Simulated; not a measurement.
## Structures of Zr2Se: which is lowest?

Plane-wave DFT with scalar-relativistic PAW potentials, cutoff 420 eV, Γ-centred meshes chosen by cell and gap, Gaussian smearing with energies taken to zero width. Every cell was relaxed (cell and atoms) in a run of its own, within the symmetry of its start. Functional: PBE.

Relaxed structures (starts from databases or built by putting these elements on another compound's sites):
A. Fm-3m, 3 atoms in the computed cell, a = 6.410 Å; sites (symmetry × multiplicity) Zr -43m × 8, Se m-3m × 4; start: built
B. I4/mmm, 3 atoms in the computed cell, a = 3.353 Å, c = 11.202 Å; sites (symmetry × multiplicity) Zr 4mm × 4, Se 4/mmm × 2; start: built

**Question.** Rank them by energy. Could pressure change the order?

**Answer.**
| structure | group | E − E(lowest) (meV/atom) | V (Å³/atom) | gap on mesh (eV) |
| --- | --- | --- | --- | --- |
| B | I4/mmm | 0.0 | 20.99 | 0.00 |
| A | Fm-3m | 171 | 21.95 | 0.00 |

B is lowest, 171 meV/atom under A. The lowest is also the densest of these, so pressure wouldn't bring one of the others in at first order. Other structures may lie lower than all of these, and vibrations aren't counted.

Timing: of two timed runs behind this (PBE cell relaxation; inputs of 3 atoms), the shorter needed 24 s of wall time and the longer 3.3 min, on one thread of Intel Xeon Platinum 8375C (Ice Lake). The hosts were shared with other jobs. The program was a development build.
